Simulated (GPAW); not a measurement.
# GaF (P4/mmm) in GPAW: convergence with basis set

Aim: find how far basis set must go before the results for GaF settle, at PBE. This setting moves, with any that are tied to it; all else stays.

All numbers are computed with GPAW 26.7.0; they aren't measurements. Logs are shortened: lines on timing, memory, paths and dates and some standing lists are left out, and cuts for length are marked. The log counts tension as positive stress, the text compression.

## 1. The structure

The structure is tetragonal, space group P4/mmm (No. 123). Conventional cell: a = 2.888 Å, b = 2.888 Å, c = 3.916 Å, α = 90.00°, β = 90.00°, γ = 90.00°. Ga (site symmetry 4/mmm) has 8 F at 2.83 Å and 4 Ga at 2.89 Å as nearest neighbours. Around F (site symmetry 4/mmm) lie 8 Ga at 2.83 Å and 4 F at 2.89 Å.

The cell was built by a generator and needn't be a form met in nature.

## 2. With basis set lcao:sz(dzp)

File run.py:

```python
from ase.dft.bandgap import bandgap
from ase.io import read, write
from gpaw import GPAW

atoms = read('GaF.xyz')

calc = GPAW(mode='lcao',
            h=0.16,
            basis='sz(dzp)',
            xc='PBE',
            kpts={'size': (7, 7, 5), 'gamma': True},
            occupations={'name': 'fermi-dirac', 'width': 0.05},
            convergence={'density': 1e-05, 'energy': 1e-05},
            maxiter=100,
            txt='gpaw.txt')
atoms.calc = calc
energy = atoms.get_potential_energy()
forces = atoms.get_forces()
calc.write('gs.gpw')
write('result.traj', atoms)
print(f'Energy: {energy:.6f} eV')
print('Forces (eV/A):')
print(forces.round(4))
print('Fermi level:', round(calc.get_fermi_level(), 4), 'eV')
print(f'Gap: {bandgap(calc)[0]:.4f} eV, direct: {bandgap(calc, direct=True)[0]:.4f} eV')
```

File GaF.xyz:

```xyz
2
Lattice="2.8876551000 0.0000000000 0.0000000000 0.0000000000 2.8876551000 0.0000000000 0.0000000000 0.0000000000 3.9161309000" Properties=species:S:1:pos:R:3 pbc="T T T"
Ga     0.0000000000      0.0000000000      0.0000000000
F      1.4438275500      1.4438275500      1.9580654500
```

Potentials or basis: GPAW PAW data sets (gpaw-data 1.2.1), lcao:sz(dzp).

The run is started by

```console
OMP_NUM_THREADS=1 python run.py
```

gpaw.txt:

```text
__  _  _
 | _ |_)|_||  |
 |__||  | ||/\| - 26.7.0

Input parameters:
  mode=LCAO(),
  basis={'default': 'sz(dzp)'},
  convergence={'density': 1e-05, 'energy': 1e-05},
  h=0.16,
  kpts=MonkhorstPack(size=(7, 7, 5), gamma=True),
  maxiter=100,
  occupations=Occupations(name='fermi-dirac', width=0.05),
  xc=XC(name='PBE')
   .------.
  /|      |
 * |      |
 | | F    |
 | |      |
 | .------.
 |/      /
 Ga-----*

Atoms  # Å, Bohr magnetons
|   | symbol |        x |        y |        z |    initial magnetic moments |
|---|--------|----------|----------|----------|-----------------------------|
| 0 |     Ga | 0.000000 | 0.000000 | 0.000000 | ( 0.0000,  0.0000,  0.0000) |
| 1 |      F | 1.443828 | 1.443828 | 1.958065 | ( 0.0000,  0.0000,  0.0000) |

Unit cell  # Å
| periodic |        x |        y |        z |  lengths |    angles |
|----------|----------|----------|----------|----------|-----------|
|      yes | 2.887655 | 0.000000 | 0.000000 | 2.887655 | 90.000000 |
|      yes | 0.000000 | 2.887655 | 0.000000 | 2.887655 | 90.000000 |
|      yes | 0.000000 | 0.000000 | 3.916131 | 3.916131 | 90.000000 |

Number of symmetries: 16
Symmetry operations  # r_c * U_cc + t_c -> r_c
|    | kind |            matrix            |
|----|------|------------------------------|
|  0 |  E   |  1, 0, 0,  0, 1, 0,  0, 0, 1 |
|  1 |  σ   |  1, 0, 0,  0, 1, 0,  0, 0,-1 |
|  2 |  σ   |  1, 0, 0,  0,-1, 0,  0, 0, 1 |
|  3 |  C2  |  1, 0, 0,  0,-1, 0,  0, 0,-1 |
|  4 |  σ   |  0, 1, 0,  1, 0, 0,  0, 0, 1 |
|  5 |  C2  |  0, 1, 0,  1, 0, 0,  0, 0,-1 |
|  6 |  C4  |  0, 1, 0, -1, 0, 0,  0, 0, 1 |
|  7 |  S4  |  0, 1, 0, -1, 0, 0,  0, 0,-1 |
|  8 |  C4  |  0,-1, 0,  1, 0, 0,  0, 0, 1 |
|  9 |  S4  |  0,-1, 0,  1, 0, 0,  0, 0,-1 |
| 10 |  σ   |  0,-1, 0, -1, 0, 0,  0, 0, 1 |
| 11 |  C2  |  0,-1, 0, -1, 0, 0,  0, 0,-1 |
| 12 |  σ   | -1, 0, 0,  0, 1, 0,  0, 0, 1 |
| 13 |  C2  | -1, 0, 0,  0, 1, 0,  0, 0,-1 |
| 14 |  C2  | -1, 0, 0,  0,-1, 0,  0, 0, 1 |
| 15 |  i   | -1, 0, 0,  0,-1, 0,  0, 0,-1 |

BZ-sampling:
  Number of BZ points: 245
  Number of IBZ points: 30

  Monkhorst-Pack size: [7, 7, 5]
  Monkhorst-Pack shift: [0, 0, 0]

K-points  # in reciprocal-cell coordinates
|     |                                coordinates |     weight |
|-----|--------------------------------------------|------------|
|   0 | (  0.00000000,   0.00000000,   0.00000000) | 0.00408163 |
|   1 | (  0.00000000,   0.00000000,   0.20000000) | 0.00816327 |
|   2 | (  0.00000000,   0.00000000,   0.40000000) | 0.00816327 |
|   3 | (  0.14285714,   0.00000000,   0.00000000) | 0.01632653 |
|   4 | (  0.14285714,   0.00000000,   0.20000000) | 0.03265306 |
|   5 | (  0.14285714,   0.00000000,   0.40000000) | 0.03265306 |
|   6 | (  0.14285714,   0.14285714,   0.00000000) | 0.01632653 |
|   7 | (  0.14285714,   0.14285714,   0.20000000) | 0.03265306 |
|   8 | (  0.14285714,   0.14285714,   0.40000000) | 0.03265306 |
|   9 | (  0.28571429,   0.00000000,   0.00000000) | 0.01632653 |
| ... |                                            |            |
|  29 | (  0.42857143,   0.42857143,   0.40000000) | 0.03265306 |

basis functions: 8
Spin-components: 1 (collinear spins)
Bands:           8
Projectors:      10
Spin-degeneracy: 2
Datatype:        <class 'complex'>

Parallelization:
  kpt:    1
  domain: 1
  band:   1

Density:
  Valence electrons: 10.0
  Components: 1
  Grid points: [20 20 24]
  Charge: 0.0  # |e|

Potential:
  Grid points: [20 20 24]
[... 176 lines left out ...]

Potential:
  Grid points: [20 20 24]

species:
  Ga:
    name:    Gallium
    Z:       31.0
    valence: 3
    core:    28
    charge:  0.0  # [|e|]
    compensation charges:
      type: gauss
      rc: 0.37  # [Å]
      lmax: 2
    cutoffs:
      filter: 2.06  # [Å]
      core: 4.17  # [Å]
    projectors
    | kind |    occ | energy [eV] | rcut [Å] |
    |------|--------|-------------|----------|
    |   4s |  2.000 |      -8.945 |    1.164 |
    |   4p |  1.000 |      -2.580 |    1.164 |
    |    s |        |      18.266 |    1.164 |
    |    p |        |      24.631 |    1.164 |
    |    d |        |       0.000 |    1.164 |

    LCAO basis set for Ga:
      Name: sz(dzp)
      File: <dir>
      Number of radial functions: 2
      Number of spherical harmonics: 4
        l=0, rc=7.2656 Bohr: 4s-sz confined orbital
        l=1, rc=10.3438 Bohr: 4p-sz confined orbital
      Number of RI-basis functions 0

  F:
    name:    Fluorine
    Z:       9.0
    valence: 7
    core:    2
    charge:  0.0  # [|e|]
    compensation charges:
      type: gauss
      rc: 0.20  # [Å]
      lmax: 2
    cutoffs:
      filter: 1.14  # [Å]
      core: 0.74  # [Å]
    projectors
    | kind |    occ | energy [eV] | rcut [Å] |
    |------|--------|-------------|----------|
    |   2s |  2.000 |     -29.898 |    0.635 |
    |   2p |  5.000 |     -11.110 |    0.635 |
    |    s |        |      -2.687 |    0.635 |
    |    p |        |      16.102 |    0.635 |
    |    d |        |       0.000 |    0.635 |

    LCAO basis set for F:
      Name: sz(dzp)
      File: <dir>
      Number of radial functions: 2
      Number of spherical harmonics: 4
        l=0, rc=3.8594 Bohr: 2s-sz confined orbital
        l=1, rc=4.8750 Bohr: 2p-sz confined orbital
      Number of RI-basis functions 0

Reference energy: -55598.752314  # eV

eigensolver:
  <gpaw.new.lcao.eigensolver.LCAOEigensolver object>
density mixing:
  MSR1-Mixer
  Pratt-step length: 0.05
  Maximum mixing coefficient: 0.75
  Old densities: 10
  SVD Regularization: 0.005
  Good broyden scale: 1.0
  Trust region scale: 1.0
  Backstep threshold: 4.0
  History deletion threshold: 6.0
  Fourier metric: weight=20.0, sigma=0.015

occupation numbers:
  Fermi-Dirac:
    width: 0.0500  # eV

FastPoissonSolver using
    Stencil: 6*3+1=19 point O(h^6) finite-difference Laplacian
    FFT axes: [np.int64(0), np.int64(1), np.int64(2)]
    FST axes: []

xc functional:
  name: PBE with 2 nearest neighbor stencil
interpolation: tri-quintic # 5. degree polynomial

convergence criteria:
- Maximum integral of absolute [dens]ity change: 1e-05 electrons / valence electron
- Maximum [total energy] change in last 3 cyles: 1e-05 eV / valence electron
- Maximum integral of absolute [eigenst]ate change: 4e-08 eV^2 / valence electron
maximum number of iterations: 100

SCF iterations
|iter     | |      energy | eigst |  dens |
|---------|-|-------------|-------|-------|
|iter:   1| |   -7.472746 |      c|       |
|iter:   2| |   -7.109833 |      c| -0.88 |
|iter:   3| |   -6.048236 |      c| -0.93 |
|iter:   4| |   -5.915217 |      c| -1.29 |
|iter:   5| |   -5.947420 |      c| -1.81 |
|iter:   6| |   -5.904101 |      c| -1.55 |
|iter:   7| |   -5.903658 |      c| -2.57 |
|iter:   8| |   -5.903657 |      c| -3.74 |
|iter:   9| |   -5.903657c|      c| -4.21 |
|iter:  10| |   -5.903657c|      c| -5.18c|

Converged in 10 steps
Energy contributions relative to reference atoms: (reference = -55598.752314)

Energy contributions:
  Kinetic:          23.235543
  Coulomb:         -20.515523
  Zero:              0.116971
  External:          0.000000
  Xc:               -8.740647
  Entropy:          -0.000001
  Spinorbit:         0.000000
  ----------------------------
  Free energy:      -5.903658
  Extrapolated:     -5.903657

dipole moment: (-7.498310, -7.498310, -10.168931)  # |e|*Ang

Fermi level: 3.215
Eigenvalues  # (at kpt = [0.000, 0.000, 0.000])
| band index |      eig [eV] | occ [0-2] |
|------------|---------------|-----------|
|          0 |       -17.666 |     2.000 |
|          1 |        -3.931 |     2.000 |
|          2 |        -0.267 |     2.000 |
|          3 |         1.704 |     2.000 |
|          4 |         1.704 |     2.000 |
|          5 |         8.545 |     0.000 |
|          6 |        12.882 |     0.000 |
|          7 |        12.882 |     0.000 |

Gap: 1.121 eV
Transition (v -> c):
  (s=0, k=24, n=4, [0.43, 0.29, 0.00]) -> (s=0, k=18, n=5, [0.43, 0.00, 0.00])
Direct/indirect transitions are different
Direct gap: 1.661 eV
Transition at: (s=0, k=21, n=4, [0.43, 0.14, 0.00])

Forces  # eV/Ang
|        x |        y |       z |
|----------|----------|---------|
|  0.00000 |  0.00000 | 0.00000 |  # Ga   0
| -0.00000 | -0.00000 | 0.00000 |  # F    1

# Writing to gs.gpw (mode='')
```

Wall time 23 s (1 thread of Arm Neoverse V2, shared host); peak memory 0.17 GiB.

What came out:

* Free energy: -5.9037 eV
* Band gap on the k mesh: 1.12 eV, indirect (least direct gap 1.66 eV)

## 3. With basis set lcao:szp(dzp)

run.py, as its differences from that of step 2:

```diff
@@ -8,3 +8,3 @@
             h=0.16,
-            basis='sz(dzp)',
+            basis='szp(dzp)',
             xc='PBE',
```

GaF.xyz is that of step 2.

Potentials or basis: GPAW PAW data sets (gpaw-data 1.2.1), lcao:szp(dzp).

The run is started by

```console
OMP_NUM_THREADS=1 python run.py
```

Wall time 95 s (1 thread of Arm Neoverse V2, shared host); peak memory 0.19 GiB.

What came out:

```
Free energy            : -6.4085 eV
Band gap on the k mesh : 1.21 eV, indirect (least direct gap 1.92 eV)
```

## 4. With basis set lcao:dz(dzp)

run.py, as its differences from that of step 3:

```diff
@@ -8,3 +8,3 @@
             h=0.16,
-            basis='szp(dzp)',
+            basis='dz(dzp)',
             xc='PBE',
```

GaF.xyz is that of step 3.

Potentials or basis: GPAW PAW data sets (gpaw-data 1.2.1), lcao:dz(dzp).

The run is started by

```console
OMP_NUM_THREADS=1 python run.py
```

Run time: 36 s. Hardware: 1 thread of Arm Neoverse V2, shared host; peak memory 0.17 GiB.

Results:

```
Free energy            : -6.7812 eV
Band gap on the k mesh : 0.78 eV, indirect (least direct gap 1.89 eV)
```

## 5. With basis set lcao:dzp

run.py, as its differences from that of step 4:

```diff
@@ -8,3 +8,3 @@
             h=0.16,
-            basis='dz(dzp)',
+            basis='dzp',
             xc='PBE',
```

GaF.xyz is that of step 4.

Potentials or basis: GPAW PAW data sets (gpaw-data 1.2.1), lcao:dzp.

The run is started by

```console
OMP_NUM_THREADS=1 python run.py
```

Wall time 2 min (1 thread of Arm Neoverse V2, shared host); peak memory 0.19 GiB.

It converged, with:

- Free energy: -6.9344 eV
- Band gap on the k mesh: 0.77 eV, indirect (least direct gap 1.95 eV)

## 6. With basis set fd

run.py, as its differences from that of step 5:

```diff
@@ -6,5 +6,4 @@
 
-calc = GPAW(mode='lcao',
+calc = GPAW(mode='fd',
             h=0.16,
-            basis='dzp',
             xc='PBE',
@@ -12,2 +11,3 @@
             occupations={'name': 'fermi-dirac', 'width': 0.05},
+            nbands=13,
             convergence={'density': 1e-05, 'energy': 1e-05},
```

GaF.xyz is that of step 5.

Potentials or basis: GPAW PAW data sets (gpaw-data 1.2.1), fd.

The run is started by

```console
OMP_NUM_THREADS=1 python run.py
```

It took 25 s on 1 thread of Arm Neoverse V2, shared host; peak memory 0.25 GiB.

Results (log left out):

- Free energy: -7.2907 eV
- Band gap on the k mesh: 0.77 eV, indirect (least direct gap 1.99 eV)

## 7. With basis set pw

run.py, as its differences from that of step 6:

```diff
@@ -2,3 +2,4 @@
 from ase.io import read, write
-from gpaw import GPAW
+from ase.units import GPa
+from gpaw import GPAW, PW
 
@@ -6,4 +7,3 @@
 
-calc = GPAW(mode='fd',
-            h=0.16,
+calc = GPAW(mode=PW(800),
             xc='PBE',
@@ -18,2 +18,3 @@
 forces = atoms.get_forces()
+stress = atoms.get_stress()
 calc.write('gs.gpw')
@@ -23,2 +24,3 @@
 print(forces.round(4))
+print('Stress (GPa):', (stress / GPa).round(3))
 print('Fermi level:', round(calc.get_fermi_level(), 4), 'eV')
```

GaF.xyz is that of step 6.

Potentials or basis: GPAW PAW data sets (gpaw-data 1.2.1), pw.

The run is started by

```console
OMP_NUM_THREADS=1 python run.py
```

It took 9.3 s on 1 thread of Arm Neoverse V2, shared host; peak memory 0.15 GiB.

It converged, with:

```yaml
Free_energy: -7.1594 eV
Pressure: -5.4 GPa
Band_gap_on_the_k_mesh: 0.77 eV, indirect (least direct gap 2.00 eV)
```

## 8. The series at a glance

```
    basis set  energy less the tightest run, at zero smearing (meV/atom)  gap on the mesh (eV)  SCF cycles  CPU time (s)  peak memory (GiB)
 lcao:sz(dzp)                                                     627.88                 1.121          10            23               0.17
lcao:szp(dzp)                                                     375.43                 1.211          10            95               0.19
 lcao:dz(dzp)                                                     189.11                 0.780          11            36               0.17
     lcao:dzp                                                     112.53                 0.774          11           120               0.19
           fd                                                     -65.61                 0.767          12            25               0.25
           pw                                                       0.00                 0.767          11           9.3               0.15
```

Against the tightest run, the gap on the mesh stays within 0.01 eV from lcao:dzp on. Not settled before the last step: the energy (to 1 meV/atom). The tightest run that finished is the yardstick and may itself not be fully converged.

Caveats: an odd mesh through Γ misses points on the zone boundary, where band edges often lie.
